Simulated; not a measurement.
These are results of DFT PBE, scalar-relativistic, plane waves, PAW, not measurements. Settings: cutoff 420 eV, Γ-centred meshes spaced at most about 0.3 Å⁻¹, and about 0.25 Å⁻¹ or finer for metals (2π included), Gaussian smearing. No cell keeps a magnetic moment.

All energies are static (0 K, no zero-point motion). Both are relaxed sheets, periodic along a and b.

Two relaxed structures of CuO:

A. Layer group p-3m1 (No. 72), a = 3.192 Å, b = 3.192 Å, γ = 120.0°, thickness 3.11 Å between the outermost nuclei. Cu at height 0.08 Å has 3 O at 1.84 Å; O at height 0.00 Å has 3 Cu at 1.84 Å.

B. Layer group p-6m2 (No. 78), a = 3.187 Å, b = 3.190 Å, γ = 120.0°, thickness 0.00 Å between the outermost nuclei. Cu at height 0.00 Å has 3 O at 1.84 Å; O at height 0.00 Å has 3 Cu at 1.84 Å.

Question: Which form is favoured at zero pressure, and by what margin per atom?

Answer: A is lower, by 13 meV/atom. A has layer group p-3m1 (No. 72), 2.2 Å²/atom and no gap on its mesh; B has layer group p-6m2 (No. 78), 4.4 Å²/atom and no gap. Both come from invented guesses.

The k mesh leaves some 4 meV/atom of noise in the energy of each metallic cell. In such compounds of Cu a zero gap at this level may well be an artefact, since no Hubbard U is applied. Cells relaxed within their symmetry can be saddle points.
